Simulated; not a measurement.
input.yaml

```yaml
crystal:
  lattice:
    - [-1.4465745114, 1.4465745114, 1.4465745114]
    - [1.4465745114, -1.4465745114, 1.4465745114]
    - [1.4465745114, 1.4465745114, -1.4465745114]
  atoms:
    - { symbol: Mn, position: [0.0, 0.0, 0.0] }
hamiltonian:
  xc: blyp
  pseudopotentials:
    kind: paw
    paw:
      Mn: "pseudopotentials/Mn.paw"
basis:
  ecutwfc: 420
  fft_grid_basis: typed
kpoints:
  mp_grid: { grid: [18, 18, 18], shift: [0, 0, 0] }
magnetization:
  spin_polarized: false
scf:
  occupations: { method: fermi_dirac, width: 0.1 }
  lower_state_search: "off"
output:
  stress: true
  write_density: true
  write_potential: true
  elf: true
  volumetric_format: npy
```

Output

```
Engine: dft, aarch64-unknown-linux-gnu
Pseudopotentials: kind: paw
Pseudopotential: Mn, paw, valence charge 15, recommended cutoff 420 eV (normal) 
Functional definition: BLYP
  parameter beta = 0.0042
  parameter a = 0.04918
  parameter b = 0.132
  parameter c = 0.2533
  parameter d = 0.349
  exchange = b88_x(beta = beta)
  correlation = lyp_c(a = a, b = b, c = c, d = d)
Crystal: 1 atoms, lattice volume = 12.108 Å³
Basis set: ecut = 420 eV, 225 PW (Γ), exchange–correlation on 36×36×36 points (8 copies of the dense FFT grid, shifted against one another)
Bands: 12, of which v1, the nominal top of the filled ones, is band 8 counted from 1 (7 counted from 0)
Symmetry: 48 space group operations
Space group: Im-3m (ITA 229), of the structure as read, at distance tolerance 2.3e-5 Å
k-points: 195 of 5832
Non-local potential: Mn, projectors of the file, l = 0: 3, l = 1: 2, l = 2: 3, l = 3: 1
PAW form: soft (Blöchl's): semilocal exchange-correlation on the pseudo side does not see the compensation charge
PAW frozen core: Mn, regenerated for the run's functional, and the local potential with it (the file was generated under x = pbe(κ = 0.804, μ = 0.2195149727645171), c = pbe(β = 0.06672455060314922))
PAW one-centre angular grid: Mn, 590 points (default); XC on 64 Gauss nodes
Initial density: superposition of atomic densities (neutral atoms: chi_scale 0, normalization atom), corrected by the library's trained network
Initial wavefunctions: pseudopotential atomic-orbital guess
Functional: x = b88, c = lyp
SCF iter   1: F=—  HF=-3905.918084 eV  |F-HF|=—  |Δ(HF+E_count)|=         —  Δρ=3.01e-2  dr2=8.61e-2  ethr=1.77e-3  ⟨swp⟩=4.3  Hψ=11243  notcnv=0
SCF iter   2: F=—  HF=-3905.900332 eV  |F-HF|=—  |Δ(HF+E_count)|=   1.78e-2  Δρ=5.16e-3  dr2=2.82e-3  ethr=5.74e-4  ⟨swp⟩=2.0  Hψ=4487  notcnv=0
SCF iter   3: F=—  HF=-3905.900100 eV  |F-HF|=—  |Δ(HF+E_count)|=   2.33e-4  Δρ=1.57e-3  dr2=2.30e-4  ethr=1.88e-5  ⟨swp⟩=1.0  Hψ=2343  notcnv=0
SCF iter   4: F=—  HF=-3905.900112 eV  |F-HF|=—  |Δ(HF+E_count)|=   1.25e-5  Δρ=8.35e-5  dr2=2.84e-7  ethr=1.53e-6  ⟨swp⟩=1.3  Hψ=2612  notcnv=0
SCF iter   5: F=—  HF=-3905.900113 eV  |F-HF|=—  |Δ(HF+E_count)|=   8.76e-7  Δρ=1.76e-5  dr2=8.27e-9  ethr=1.89e-9  ⟨swp⟩=2.0  Hψ=3788  notcnv=0
SCF iter   6: F=-3905.900113 eV  HF=-3905.900113 eV  |F-HF|=1.82e-12  |Δ(HF+E_count)|=   4.11e-9  Δρ=9.39e-7  dr2=1.77e-11  ethr=5.51e-11  ⟨swp⟩=5.0  Hψ=11622  notcnv=0
SCF 1 converged in 6 iterations: F = -3905.900113 eV  dr2 = 1.77e-11
SCF converged after 6 iterations
Free energy (F): -3905.900113 eV
Harris-Foulkes:  -3905.900113 eV  (|F-HF|=1.82e-12)
Internal energy: -3905.815492 eV  (E = F + TS)
E sigma→0 (E₀):  -3905.857802 eV
Entropy (-TS):   -0.084621 eV (-84.621 meV/atom)
Fermi energy:    18.370715 eV
--- Per-component energies (eV) ---
  E_band       = -187.582660
  E_kinetic    = 305.739616
  E_local      = -1690.147097  (includes V_loc(G=0)·N_el)
  E_nonlocal   = 236.915165
  E_hartree    = 698.589628
  E_xc         = -112.626486
  E_vxc        = -143.906387  (∫ρ·V_xc dr)
  E_paw        = -1306.583732  (= ΣΔE_a)
  E_vpaw       = -293.363223  (= ΣTr[D̂ρ^β])
  E_aug_tail   = -0.000009  (compensation charges beyond the density's cutoff)
  E_ewald      = -2037.714959
  E_core_change = 0.012382  (= ΣΔE_core)
  E_smearing   = -0.084621  (= −TS)
  E_closure    = 0.000000  (closes the sum)
  Σ components = -3905.900113   (vs F -3905.900113, Δ=0.00e0)
--- Stress (GPa, compression-positive) ---
      -16.005690       0.000000       0.000000
       -0.000000     -16.005690       0.000000
       -0.000000       0.000000     -16.005690
  P = ⅓ Tr σ = -16.0057 GPa (-160.057 kbar)
--- Band table (eV; the first three rows and the last of 195) ---
  k-point 0: bands = ["-60.9729", "-29.4924", "-29.4924", "-29.4924", "10.4419", "16.9722", "16.9722", "16.9722", "18.6971", "18.6971", "41.3643", "41.3643"]
  k-point 1: bands = ["-60.9697", "-29.5086", "-29.4976", "-29.4924", "10.5677", "16.9321", "16.9678", "17.0473", "18.6536", "18.7000", "40.8105", "41.2658"]
  k-point 2: bands = ["-60.9607", "-29.5552", "-29.5128", "-29.4924", "10.9368", "16.8179", "16.9449", "17.2672", "18.5490", "18.7099", "39.3764", "40.8537"]
  k-point 194: bands = ["-60.7933", "-29.8648", "-29.8648", "-29.8648", "14.3795", "14.3795", "19.6671", "19.6671", "19.6671", "28.0770", "28.0770", "28.0770"]
```

Run time: the BLYP equation of state behind this took 1.5 s on 2 threads of Arm Neoverse V1. The host was shared with other jobs. The program was a development build.
